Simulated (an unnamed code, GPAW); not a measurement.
# Work function of a 7-layer slab of Co(0001) at several levels

How far do functional and basis move the work function of a 7-layer slab of Co(0001)?

Method: unnamed-code plane waves; slab in vacuum with a dipole correction, relaxation, in the first sound run; inputs show where later runs differ, in GPAW 26.7.0 and the unnamed code.

## (1) Starting point

The cell holds 7 atoms: 7 Co. Its edges and angles: a = 2.510 Å, b = 2.510 Å, c = 28.214 Å, α = 90.0°, β = 90.0°, γ = 60.0°. Vacuum lies along c.

## (2) Relaxing the atoms

Forces are removed first; all later runs use this geometry. The lowest 3 atoms are held at bulk positions and keep their forces.

File input.yaml:

```yaml
crystal:
  lattice:
    - [2.51, 0.0, 0.0]
    - [1.255, 2.1737237635, 0.0]
    - [0.0, 0.0, 28.21366]
  atoms:
    - { symbol: Co, position: [0.0, 0.0, 0.2835505922], spin: 1.7 }
    - { symbol: Co, position: [0.6666666667, 0.6666666667, 0.3557003948], spin: 1.7 }
    - { symbol: Co, position: [0.0, 0.0, 0.4278501974], spin: 1.7 }
    - { symbol: Co, position: [0.6666666667, 0.6666666667, 0.5], spin: 1.7 }
    - { symbol: Co, position: [0.0, 0.0, 0.5721498026], spin: 1.7 }
    - { symbol: Co, position: [0.6666666667, 0.6666666667, 0.6442996052], spin: 1.7 }
    - { symbol: Co, position: [0.0, 0.0, 0.7164494078], spin: 1.7 }
magnetization:
  spin_polarized: true
kpoints:
  mp_grid: { grid: [14, 14, 1] }
hamiltonian:
  xc: pbe
scf:
  occupations: { method: fermi_dirac, width: 0.1 }
efield:
  axis: 3
  dipole_correction: true
  ramp_width: 0.05
relax:
  f_tol: 0.02
  max_steps: 60
  constraints: [{ sites: [0, 1, 2] }]
output:
  write_potential: true
  write_density: true
  volumetric_format: npy
```

The run is started by

```sh
$ dft run input.yaml --threads 4 --pin off --max-ram 8192MiB --backend cpu --events-out ev --progress --plain --runs-dir out
```

Numbers of over 12 decimals in the logs are rounded to 6 here.

The program printed:

```text
Engine: dft, x86_64-unknown-linux-gnu
Pseudopotentials: kind: paw
Pseudopotential: Co, paw, valence charge 17, recommended cutoff 420 eV (normal), Co.paw
Functional definition: PBE
  parameter kappa = 0.804
  parameter beta = 0.066725
  exchange = pbe_x(kappa = kappa, mu = beta*pi^2/3)
  correlation = pbe_c(beta = beta)
Crystal: 7 atoms, lattice volume = 153.935 Å³
Basis set: ecut = 420 eV, 3017 PW (Γ), exchange–correlation on 36×36×384 points (8 copies of the dense FFT grid, shifted against one another)
Bands: 79, of which v1, the nominal top of the filled ones, is band 60 counted from 1 (59 counted from 0)
Symmetry: 6 space group operations
k-points: 24 of 196 (time reversal used)
Non-local potential: Co, projectors of the file, l = 0: 3, l = 1: 2, l = 2: 3, l = 3: 1
PAW form: soft (Blöchl's): semilocal exchange-correlation on the pseudo side does not see the compensation charge
PAW one-centre angular grid: Co, 590 points (default); XC on 64 Gauss nodes
Initial density: superposition of atomic densities (neutral atoms: chi_scale 0, normalization atom)
Starting moments: Σ|m| = 11.9 μB on 7 of 7 sites
Initial wavefunctions: pseudopotential atomic-orbital guess
Functional: x = pbe(κ = 0.804, μ = 0.219515), c = pbe(β = 0.066725)
SCF iter   1: F=—  HF=-35878.765223 eV  |F-HF|=—  |Δ(HF+E_count)|=         —  Δρ=6.40e-2 (↑1.42e-2 ↓6.40e-2)  dr2=1.16e1  dr2_m=1.12e0  M=11.827 μB ∫|m|=12.213 μB  β_m=1.00  ethr=3.10e-3  p=0.000 e·Å  D=4.19e-13 V/Å  ΔV_dip=-0.00 eV  dr2_dipole=3.30e-8  V_vac-E_F(+/−)=7.60/7.60 eV  ⟨swp⟩=8.9  Hψ=17276  notcnv=0  defer=85
Mixer restart at iter 1: flushing history
efield: sawtooth ramp at fractional position 0.9750 (placed from the atoms, in the widest stretch of the axis that holds none; the zero of the levels goes with the place), width 0.0500; the density the first Hamiltonian is built on has a dipole p = 0.000 e·Å; the dipole correction subtracts the counter field D = 4.19e-13 V/Å, which shifts the + side's vacuum level by -0.00 eV against the − side's; the planar-averaged density in the ramp window peaks in size at 1.4e-5 e/Å³
preconditioner: auto → LDOS  [metal: Δε(μ)=0.013 eV  Ē_g=7.407 eV  σ=0.100 eV  W_gap=0.03  n_scr=22 (ndim 8)  ℏωp=23.8 eV  f_vac=0.452  D(μ)=8.03/eV (n_scr^D=80)]
spin=Collinear: LDOS preconditioning applied to the charge; magnetization (m = ρ↑ − ρ↓) channel mixes plain (no charge-response kernel on spin).
SCF iter   2: F=—  HF=-35877.114608 eV  |F-HF|=—  |Δ(HF+E_count)|=    1.65e0  Δρ=1.56e-2 (↑1.56e-2 ↓8.62e-3)  dr2=6.00e-1  dr2_m=1.40e-1  M=11.867 μB ∫|m|=12.721 μB  β_m=0.33  ethr=3.10e-3  p=-0.000 e·Å  D=-2.53e-5 V/Å  ΔV_dip=0.00 eV  dr2_dipole=1.55e-7  V_vac-E_F(+/−)=6.50/6.50 eV  ⟨swp⟩=2.6  Hψ=6663  notcnv=0  defer=187
density mixer auto → msr1: a metal under ldos (density of states about μ 3.30 of a free-electron gas's, 22 screened modes)
SCF iter   3: F=—  HF=-35879.313096 eV  |F-HF|=—  |Δ(HF+E_count)|=    2.20e0  Δρ=7.68e-3 (↑7.68e-3 ↓5.94e-3)  dr2=1.29e-1  dr2_m=4.96e-2  M=11.876 μB ∫|m|=12.817 μB  β_m=0.51  ethr=5.04e-4  p=-0.000 e·Å  D=-2.52e-5 V/Å  ΔV_dip=0.00 eV  dr2_dipole=7.42e-8  V_vac-E_F(+/−)=5.97/5.97 eV  ⟨swp⟩=2.6  Hψ=6248  notcnv=0  defer=192
SCF iter   4: F=—  HF=-35881.374292 eV  |F-HF|=—  |Δ(HF+E_count)|=         —  Δρ=6.97e-3 (↑6.97e-3 ↓3.00e-3)  dr2=1.19e-1  dr2_m=1.23e-2  M=11.936 μB ∫|m|=13.052 μB  β_m=0.51  ethr=1.08e-4  p=-0.000 e·Å  D=-9.76e-6 V/Å  ΔV_dip=0.00 eV  dr2_dipole=2.50e-10  V_vac-E_F(+/−)=5.25/5.25 eV  ⟨swp⟩=2.9  Hψ=7848  notcnv=0  defer=182
SCF iter   5: F=—  HF=-35881.604709 eV  |F-HF|=—  |Δ(HF+E_count)|=   2.30e-1  Δρ=2.88e-3 (↑2.88e-3 ↓2.60e-3)  dr2=3.43e-2  dr2_m=1.64e-3  M=11.815 μB ∫|m|=12.965 μB  β_m=0.63  ethr=1.00e-4  p=-0.000 e·Å  D=-5.04e-6 V/Å  ΔV_dip=0.00 eV  dr2_dipole=1.02e-10  V_vac-E_F(+/−)=5.13/5.13 eV  ⟨swp⟩=2.1  Hψ=6312  notcnv=0  defer=197
SCF iter   6: F=—  HF=-35881.638354 eV  |F-HF|=—  |Δ(HF+E_count)|=   3.36e-2  Δρ=1.77e-3 (↑1.54e-3 ↓1.77e-3)  dr2=1.08e-2  dr2_m=3.49e-4  M=11.772 μB ∫|m|=12.940 μB  β_m=0.66  ethr=2.88e-5  p=-0.000 e·Å  D=-2.11e-6 V/Å  ΔV_dip=0.00 eV  dr2_dipole=5.61e-11  V_vac-E_F(+/−)=5.07/5.07 eV  ⟨swp⟩=2.4  Hψ=7132  notcnv=0  defer=202
SCF iter   7: F=—  HF=-35881.645100 eV  |F-HF|=—  |Δ(HF+E_count)|=   6.75e-3  Δρ=1.43e-3 (↑1.43e-3 ↓9.97e-4)  dr2=8.80e-3  dr2_m=2.52e-4  M=11.739 μB ∫|m|=12.921 μB  β_m=0.58  ethr=9.12e-6  p=-0.000 e·Å  D=-4.37e-7 V/Å  ΔV_dip=0.00 eV  dr2_dipole=2.35e-10  V_vac-E_F(+/−)=5.03/5.03 eV  ⟨swp⟩=2.6  Hψ=7377  notcnv=0  defer=201
SCF iter   8: F=—  HF=-35881.644283 eV  |F-HF|=—  |Δ(HF+E_count)|=   8.17e-4  Δρ=5.63e-4 (↑5.63e-4 ↓5.01e-4)  dr2=1.22e-3  dr2_m=4.08e-5  M=11.731 μB ∫|m|=12.922 μB  β_m=0.66  ethr=7.39e-6  p=-0.000 e·Å  D=-9.04e-8 V/Å  ΔV_dip=0.00 eV  dr2_dipole=1.42e-11  V_vac-E_F(+/−)=5.01/5.01 eV  ⟨swp⟩=2.0  Hψ=5156  notcnv=0  defer=204
SCF iter   9: F=—  HF=-35881.644265 eV  |F-HF|=—  |Δ(HF+E_count)|=   1.83e-5  Δρ=1.51e-4 (↑1.27e-4 ↓1.51e-4)  dr2=1.51e-4  dr2_m=1.40e-5  M=11.725 μB ∫|m|=12.921 μB  β_m=0.70  ethr=1.03e-6  p=0.000 e·Å  D=1.21e-7 V/Å  ΔV_dip=-0.00 eV  dr2_dipole=2.07e-10  V_vac-E_F(+/−)=4.99/4.99 eV  ⟨swp⟩=2.0  Hψ=5490  notcnv=0  defer=206
SCF iter  10: F=—  HF=-35881.644302 eV  |F-HF|=—  |Δ(HF+E_count)|=   3.71e-5  Δρ=5.13e-5 (↑2.65e-5 ↓5.13e-5)  dr2=2.93e-5  dr2_m=1.27e-6  M=11.721 μB ∫|m|=12.920 μB  β_m=0.77  ethr=1.27e-7  p=0.000 e·Å  D=4.15e-9 V/Å  ΔV_dip=-0.00 eV  dr2_dipole=6.06e-10  V_vac-E_F(+/−)=4.98/4.98 eV  ⟨swp⟩=2.3  Hψ=5978  notcnv=0  defer=208
SCF iter  11: F=—  HF=-35881.644303 eV  |F-HF|=—  |Δ(HF+E_count)|=   1.28e-6  Δρ=4.27e-5 (↑2.56e-5 ↓4.27e-5)  dr2=1.09e-5  dr2_m=3.89e-7  M=11.720 μB ∫|m|=12.920 μB  β_m=0.70  ethr=2.47e-8  p=0.000 e·Å  D=1.74e-7 V/Å  ΔV_dip=-0.00 eV  dr2_dipole=3.45e-10  V_vac-E_F(+/−)=4.98/4.98 eV  ⟨swp⟩=1.8  Hψ=4753  notcnv=0  defer=209
SCF iter  12: F=—  HF=-35881.644303 eV  |F-HF|=—  |Δ(HF+E_count)|=   4.17e-7  Δρ=1.74e-5 (↑9.31e-6 ↓1.74e-5)  dr2=1.66e-6  dr2_m=5.88e-8  M=11.720 μB ∫|m|=12.920 μB  β_m=0.67  ethr=9.17e-9  p=-0.000 e·Å  D=-6.29e-8 V/Å  ΔV_dip=0.00 eV  dr2_dipole=3.25e-10  V_vac-E_F(+/−)=4.98/4.98 eV  ⟨swp⟩=1.9  Hψ=4850  notcnv=0  defer=209
SCF iter  13: F=-35881.644299 eV  HF=-35881.644303 eV  |F-HF|=3.84e-6  |Δ(HF+E_count)|=   2.86e-7  Δρ=2.15e-5 (↑7.52e-6 ↓2.15e-5)  dr2=4.12e-6  dr2_m=8.01e-8  M=11.720 μB ∫|m|=12.920 μB  ethr=1.39e-9  p=0.000 e·Å  D=8.02e-8 V/Å  ΔV_dip=-0.00 eV  dr2_dipole=5.68e-11  V_vac-E_F(+/−)=4.98/4.98 eV  ⟨swp⟩=9.2  Hψ=27943  notcnv=0
[...]
density mixer auto → msr1: a metal under ldos (density of states about μ 2.93 of a free-electron gas's, 22 screened modes)
SCF iter   3: F=—  HF=-35881.670244 eV  |F-HF|=—  |Δ(HF+E_count)|=   1.07e-5  Δρ=1.47e-4 (↑1.47e-4 ↓7.44e-5)  dr2=1.64e-4  dr2_m=1.15e-5  M=11.635 μB ∫|m|=12.817 μB  β_m=0.46  ethr=4.50e-7  p=0.002 e·Å  D=1.88e-3 V/Å  ΔV_dip=-0.05 eV  dr2_dipole=1.07e-4  V_vac-E_F(+/−)=4.93/4.98 eV  ⟨swp⟩=1.7  Hψ=4225  notcnv=0  defer=237
SCF iter   4: F=—  HF=-35881.670256 eV  |F-HF|=—  |Δ(HF+E_count)|=   1.24e-5  Δρ=8.29e-5 (↑3.27e-5 ↓8.29e-5)  dr2=1.16e-5  dr2_m=2.89e-6  M=11.635 μB ∫|m|=12.818 μB  β_m=0.43  ethr=1.38e-7  p=0.002 e·Å  D=1.90e-3 V/Å  ΔV_dip=-0.05 eV  dr2_dipole=2.79e-6  V_vac-E_F(+/−)=4.93/4.98 eV  ⟨swp⟩=1.9  Hψ=4387  notcnv=0  defer=237
SCF iter   5: F=—  HF=-35881.670261 eV  |F-HF|=—  |Δ(HF+E_count)|=   4.44e-6  Δρ=3.82e-5 (↑3.82e-5 ↓3.79e-5)  dr2=1.64e-6  dr2_m=1.91e-6  M=11.636 μB ∫|m|=12.819 μB  β_m=0.68  ethr=9.77e-9  p=0.002 e·Å  D=1.91e-3 V/Å  ΔV_dip=-0.05 eV  dr2_dipole=8.12e-7  V_vac-E_F(+/−)=4.93/4.98 eV  ⟨swp⟩=2.6  Hψ=6578  notcnv=0  defer=236
SCF iter   6: F=—  HF=-35881.670265 eV  |F-HF|=—  |Δ(HF+E_count)|=   4.62e-6  Δρ=2.92e-5 (↑2.92e-5 ↓1.09e-5)  dr2=8.91e-6  dr2_m=3.05e-7  M=11.637 μB ∫|m|=12.819 μB  β_m=0.59  ethr=1.38e-9  p=0.002 e·Å  D=1.96e-3 V/Å  ΔV_dip=-0.06 eV  dr2_dipole=4.24e-6  V_vac-E_F(+/−)=4.92/4.98 eV  ⟨swp⟩=3.1  Hψ=7707  notcnv=0  defer=236  recentre
SCF iter   7: F=—  HF=-35881.670265 eV  |F-HF|=—  |Δ(HF+E_count)|=   1.37e-9  Δρ=1.22e-5 (↑1.22e-5 ↓8.50e-6)  dr2=5.69e-7  dr2_m=6.18e-8  M=11.637 μB ∫|m|=12.820 μB  β_m=0.59  ethr=1.38e-9  p=0.002 e·Å  D=1.98e-3 V/Å  ΔV_dip=-0.06 eV  dr2_dipole=1.82e-7  V_vac-E_F(+/−)=4.92/4.98 eV  ⟨swp⟩=2.5  Hψ=6776  notcnv=0  defer=236
SCF iter   8: F=—  HF=-35881.670265 eV  |F-HF|=—  |Δ(HF+E_count)|=   1.35e-8  Δρ=7.20e-6 (↑7.20e-6 ↓4.20e-6)  dr2=1.63e-7  dr2_m=2.41e-8  M=11.637 μB ∫|m|=12.820 μB  β_m=0.54  ethr=4.79e-10  p=0.002 e·Å  D=1.97e-3 V/Å  ΔV_dip=-0.06 eV  dr2_dipole=3.24e-8  V_vac-E_F(+/−)=4.92/4.98 eV  ⟨swp⟩=2.5  Hψ=6374  notcnv=0  defer=236
SCF iter   9: F=—  HF=-35881.670265 eV  |F-HF|=—  |Δ(HF+E_count)|=   3.57e-9  Δρ=1.91e-6 (↑1.91e-6 ↓1.81e-6)  dr2=8.88e-8  dr2_m=2.59e-9  M=11.637 μB ∫|m|=12.820 μB  β_m=0.49  ethr=1.37e-10  p=0.002 e·Å  D=1.97e-3 V/Å  ΔV_dip=-0.06 eV  dr2_dipole=5.70e-8  V_vac-E_F(+/−)=4.92/4.98 eV  ⟨swp⟩=2.1  Hψ=5400  notcnv=0  defer=236
SCF iter  10: F=—  HF=-35881.670265 eV  |F-HF|=—  |Δ(HF+E_count)|=   3.27e-8  Δρ=6.55e-6 (↑1.58e-6 ↓6.55e-6)  dr2=2.40e-7  dr2_m=1.01e-8  M=11.637 μB ∫|m|=12.820 μB  β_m=0.45  ethr=7.46e-11  p=0.002 e·Å  D=1.97e-3 V/Å  ΔV_dip=-0.06 eV  dr2_dipole=8.85e-8  V_vac-E_F(+/−)=4.92/4.98 eV  ⟨swp⟩=1.4  Hψ=3963  notcnv=0  defer=236
SCF iter  11: F=—  HF=-35881.670265 eV  |F-HF|=—  |Δ(HF+E_count)|=   8.37e-9  Δρ=4.83e-6 (↑9.58e-7 ↓4.83e-6)  dr2=1.80e-7  dr2_m=5.98e-9  M=11.637 μB ∫|m|=12.820 μB  β_m=0.54  ethr=7.46e-11  p=0.002 e·Å  D=1.97e-3 V/Å  ΔV_dip=-0.06 eV  dr2_dipole=7.75e-8  V_vac-E_F(+/−)=4.92/4.98 eV  ⟨swp⟩=1.2  Hψ=3906  notcnv=0  defer=236
SCF iter  12: F=-35881.670265 eV  HF=-35881.670265 eV  |F-HF|=2.28e-8  |Δ(HF+E_count)|=  7.13e-10  Δρ=1.47e-6 (↑6.87e-7 ↓1.47e-6)  dr2=1.78e-8  dr2_m=3.89e-10  M=11.637 μB ∫|m|=12.820 μB  ethr=7.46e-11  p=0.002 e·Å  D=1.97e-3 V/Å  ΔV_dip=-0.06 eV  dr2_dipole=6.56e-9  V_vac-E_F(+/−)=4.92/4.98 eV  ⟨swp⟩=7.6  Hψ=22381  notcnv=0
SCF 4 converged in 12 iterations: F = -35881.670265 eV  dr2 = 1.78e-8
relax step   4: F+E_penalty+E_count = -35881.67026546 eV  Δ(F+E_penalty+E_count) = -1.790e-4 eV  max|allowed force component| = 1.218e-3 eV/Å  Δτ_max = 0.0088 Å  (12 SCF iters, accepted)
NSCF: frozen V_eff on 24 k-points
the band table was solved once a step of the walk had ended and its energy, with any forces and stress, was formed, with the checks that follow a solve (19734 applications of the Hamiltonian). They found nothing against the state; the energy, forces and stress were not computed again (output.eigenvalues in the input reference)
WARN: The output density's exchange-correlation potential varies sharply where the density is thin. Do not read a vacuum level from v_tot or v_xc, or from such a field of the output density. On a cell that repeats whose density bears no net charge and no dipole along the vacuum's axis use v_es (v_loc + v_h of the components); under efield.dipole_correction with no amplitude use v_es + v_field, which holds any externa [...]
SCF converged after 12 iterations
Magnetization: 11.6371 μB (65.3185 up, 53.6815 down)
Absolute magnetization: 12.8237 μB (∫|ρ↑−ρ↓|, with the PAW one-centre terms)
Spin contamination: 0.2348 ħ² per cell (⟨S²⟩ above its minimum at these occupations)
Per-site moments (μB) at R_I (Å): [(1.809593, 1.030734), (1.746786, 1.030734), (1.696137, 1.020995), (1.693269, 1.019638), (1.693510, 1.019638), (1.729156, 1.002386), (1.784537, 1.002386)]
Free energy (F): -35881.670265 eV
Harris-Foulkes:  -35881.670265 eV  (|F-HF|=2.28e-8)
Internal energy: -35881.432946 eV  (E = F + TS)
E sigma→0 (E₀):  -35881.551606 eV
Entropy (-TS):   -0.237320 eV (-33.903 meV/atom)
Fermi energy:    6.806587 eV
Dipole field:    D = 0.002093 V/Å  (p = 0.001781 e·Å, saw-weighted, corrected)
Work function:   Φ+ = 4.9219 eV   Φ− = 4.9810 eV
Levels:          The Fermi level and band energies are counted from a zero that moves with the ramp; work functions are not
--- Per-component energies (eV) ---
  E_band       = -3116.256039
  E_kinetic    = 3168.701808
  E_local      = -300927.906044  (includes V_loc(G=0)·N_el)
  E_nonlocal   = 3183.852288
  E_hartree    = 148157.126422
  E_xc         = -1108.911292
  E_vxc        = -1430.612755  (∫ρ·V_xc dr)
  E_paw        = -10608.966807  (= ΣΔE_a)
  E_vpaw       = -3424.592798  (= ΣTr[D̂ρ^β])
  E_aug_tail   = 0.000528  (compensation charges beyond the density's cutoff)
  E_efield     = 0.000002  (sawtooth field / dipole correction)
  E_vefield    = 0.010792  (∫n·V_field dr)
  E_ewald      = 122254.670149
  E_smearing   = -0.237320  (= −TS)
  E_closure    = -0.000000  (closes the sum)
  Σ components = -35881.670265   (vs F -35881.670265, Δ=0.00e0)
--- Forces (eV/Å), atoms counted from 1 ---
  atom   1  Co     0.00000000     0.00000000     0.44812363
  atom   2  Co    -0.00000000    -0.00000000    -0.37166011
  atom   3  Co     0.00000000     0.00000000    -0.07675953
  atom   4  Co    -0.00000000    -0.00000000     0.00035841
  atom   5  Co     0.00000000     0.00000000    -0.00034949
  atom   6  Co    -0.00000000    -0.00000000     0.00121780
  atom   7  Co    -0.00000000    -0.00000000    -0.00094768
  max |Σ_I F_I| component: 1.70e-5 eV/Å
--- Band table (eV; the first three rows and the last of 48) ---
  k-point 0 ↑: bands = [... 56 lower, 5.1175, 5.1175, 5.2608, 5.3705, 5.3705, 5.6355, 5.6355, 5.7905, ... 15 higher]
  k-point 1 ↑: bands = [... 56 lower, 4.9714, 5.0809, 5.0951, 5.3421, 5.3535, 5.4545, 5.5740, 5.6260, ... 15 higher]
  k-point 2 ↑: bands = [... 56 lower, 4.8689, 4.8745, 5.0722, 5.1076, 5.3239, 5.3404, 5.6049, 5.6546, ... 15 higher]
  k-point 23 ↓: bands = [... 56 lower, 7.6485, 7.7203, 7.7815, 7.7976, 7.8410, 7.8970, 7.9044, 11.5755, ... 15 higher]
--- Relaxed structure (4 steps of the walk, 4 accepted, 0 SCFs on fresh bases) ---
  F+E_penalty+E_count = -35881.67026546 eV   max|allowed force component| = 1.218e-3 eV/Å
  atoms:
    - { symbol: Co, position: [0, 0, 0.2835505922] }
    - { symbol: Co, position: [0.666667, 0.666667, 0.3557003948] }
    - { symbol: Co, position: [0, 0, 0.427850] }
    - { symbol: Co, position: [0.666667, 0.666667, 0.498970] }
    - { symbol: Co, position: [0, 0, 0.569947] }
    - { symbol: Co, position: [0.666667, 0.666667, 0.642049] }
    - { symbol: Co, position: [0, 0, 0.711188] }
```

The job ended after 51 s (4 threads of Intel Xeon Platinum 8488C (Sapphire Rapids), shared host; peak memory 0.9 GiB; 3.3 min of CPU time).

Relaxation path:

| step | energy less that of the first step (eV) | largest force component (eV/Å) |
| --- | --- | --- |
| 1 | 0.0000 | 0.4444 |
| 2 | -0.0170 | 0.2774 |
| 3 | -0.0258 | 0.0462 |
| 4 | -0.0260 | 0.0012 |

Forces are held to the 6 operations that the run works with; a distortion that breaks them can't arise in this run.

The atoms that moved most (Å):

| atom | dx | dy | dz | length |
| --- | --- | --- | --- | --- |
| Co7 | 0.000 | 0.000 | -0.148 | 0.148 |
| Co6 | 0.000 | 0.000 | -0.063 | 0.063 |
| Co5 | 0.000 | 0.000 | -0.062 | 0.062 |
| Co4 | 0.000 | 0.000 | -0.029 | 0.029 |

This step gave:

- free energy: -35881.6703 eV
- smearing term TS: 0.2373 eV
- magnetization: 11.64 μB
- absolute magnetization: 12.82 μB
- site moments: 1.810, 1.747, 1.696, 1.693, 1.694, 1.729, 1.785 μB
- symmetry operations: 6
- upper work function: 4.922 eV
- lower work function: 4.981 eV
- dipole along the normal: 0.001781 e·Å
- dipole field: 0.002093 V/Å
- vacuum level above: 11.73 eV
- vacuum level below: 11.79 eV

The electrostatic potential energy of an electron (with the applied field's), less the Fermi level, planar mean oscillates, so the rows of the table below give means over windows of 2.06 Å about each position, cut where the curve ends. Its maxima inside the range that stand out by 2 % of the span (Å: eV): 9.0: -0.777, 11.0: -0.715, 13.1: -0.891, 15.1: -1.07, 17.0: -0.801, 19.1: -1.47. Its minima: 7.9: -19.9, 10.0: -20.2, 12.0: -20.2, 14.1: -20.2, 16.0: -20.0, 18.1: -20.2, 20.1: -19.9.

Electrostatic potential energy of an electron (with the applied field's), less the Fermi level, planar mean against z; means over each step:

| z (Å) | electrostatic potential energy of an electron (with the applied field's), less the Fermi level, planar mean (eV) |
| --- | --- |
| 1.03 | 4.97 |
| 3.09 | 4.98 |
| 5.15 | 4.89 |
| 7.21 | -5.90 |
| 9.27 | -10.6 |
| 11.33 | -10.6 |
| 13.39 | -10.8 |
| 15.45 | -10.8 |
| 17.51 | -10.6 |
| 19.57 | -11.1 |
| 21.63 | 2.28 |
| 23.69 | 4.91 |
| 25.75 | 4.92 |
| 27.81 | 4.93 |

The valence density, planar mean (density) oscillates, so the rows of the table below give means over windows of 2.06 Å about each position, cut where the curve ends. Its maxima inside the range that stand out by 2 % of the span (Å: e/Å³): 7.9: 4.02, 10.0: 4.10, 12.0: 4.14, 14.1: 4.13, 16.0: 4.03, 18.1: 4.11, 20.1: 4.01. Its minima: 9.0: 0.304, 11.0: 0.301, 13.1: 0.312, 15.1: 0.318, 17.0: 0.303, 19.1: 0.337.

Valence density, planar mean against z; means over each step:

| z (Å) | density (e/Å³) | rho spin (e/Å³) |
| --- | --- | --- |
| 3.09 | 1.8e-5 | -4.9e-6 |
| 5.15 | 0.00330 | -3.0e-4 |
| 7.21 | 1.16 | 0.126 |
| 9.27 | 1.54 | 0.153 |
| 11.33 | 1.54 | 0.149 |
| 13.39 | 1.57 | 0.149 |
| 15.45 | 1.56 | 0.148 |
| 17.51 | 1.53 | 0.149 |
| 19.57 | 1.57 | 0.153 |
| 21.63 | 0.110 | 0.00862 |
| 23.69 | 4.6e-4 | -6.2e-5 |
| 25.75 | 0 | -8.0e-7 |

Site moment by atom:

| atom | site moment (μB) |
| --- | --- |
| Co1 | 1.81 |
| Co2 | 1.75 |
| Co3 | 1.70 |
| Co4 | 1.69 |
| Co5 | 1.69 |
| Co6 | 1.73 |
| Co7 | 1.78 |

The relaxation lowered the energy of the cell by 0.0260 eV.

(Part 1 of 3 ends here.)

[Logs are printed without paths, hosts, clocks, repeated set-up lines and the standing remarks that a program may print on its own settings, such as how far it seeks lower states.]

[Hosts, paths, dates, database ids (printed as entryN), source tags and the programs' standing remarks are cut or masked in the printed files.]
